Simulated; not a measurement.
Computed with an electronic-structure code, DFT PBE, scalar-relativistic, plane waves, PAW. All cells share a 420 eV cutoff and Γ-centred k meshes spaced about 0.3 Å⁻¹ or finer (0.25 for metals, 2π included). No spin polarisation in the final relaxations.

All energies are static (0 K, no zero-point motion). All come from trial cells, and lower structures may exist.

**Question.** These unrelaxed guesses for Ru2C are each relaxed within their symmetry. Order them by the energy at which they end, lowest first.
1.

Space group P-3m1 (No. 164). a = 2.620 Å, b = 2.620 Å, c = 12.700 Å, α = 90.00°, β = 90.00°, γ = 120.00°
| atom | site | symmetry | x | y | z |
| --- | --- | --- | --- | --- | --- |
| Ru | 2d | 3m. | 0.6667 | 0.3333 | 0.7600 |
| Ru | 2d | 3m. | 0.3333 | 0.6667 | 0.5870 |
| C | 2d | 3m. | 0.3333 | 0.6667 | 0.0000 |

2.

Space group R-3m:H (No. 166). a = 2.953 Å, b = 2.953 Å, c = 14.136 Å, α = 90.00°, β = 90.00°, γ = 120.00°
```tsv
atom	site	symmetry	x	y	z
Ru	6c	3m	0.3333	0.6667	0.9245
C	3a	-3m	0.0000	0.0000	0.0000
```

3.

Space group Pnnm (No. 58). a = 4.940 Å, b = 5.633 Å, c = 2.681 Å, α = 90.00°, β = 90.00°, γ = 90.00°
```tsv
atom	site	symmetry	x	y	z
Ru	4g	..m	0.1764	0.3638	0.0000
C	2a	..2/m	0.0000	0.0000	0.0000
```

4.

Space group Pbcn (No. 60). a = 4.780 Å, b = 6.060 Å, c = 5.220 Å, α = 90.00°, β = 90.00°, γ = 90.00°
| atom | site | symmetry | x | y | z |
| --- | --- | --- | --- | --- | --- |
| Ru | 8d | 1 | 0.2500 | 0.1250 | 0.0830 |
| C | 4c | .2. | 0.5000 | 0.1250 | 0.7500 |

**Answer.** 4 (ends in Pbcn, 0 meV/atom), 3 (ends in Pnnm, anti-CaCl2 type, 23 meV/atom), 1 (ends in P-3m1, 65 meV/atom), 2 (ends in R-3m, anti-cadmium chloride type, 131 meV/atom). Even the lowest end lies +0.31 eV/atom against the elements.

With atoms moved at random, Pbcn and Pnnm came back. Without a clear test, and held by symmetry: P-3m1 and R-3m. Some candidate types were left out of the draw beforehand, so a known form may be missing.

Run times: 8 of the runs behind this (PBE cell relaxation; inputs of 3 to 12 atoms) needed 25 s to 7.4 min of wall time each (median 1.7 min), on one thread of Intel Xeon Platinum 8259CL (Skylake/Cascade Lake). Launch command: `dft run input.yaml --threads 1 --pin off --max-ram 2560MiB --backend cpu --events-out ev --progress --plain --runs-dir out`. The hosts were shared with other jobs. The program was a development build.
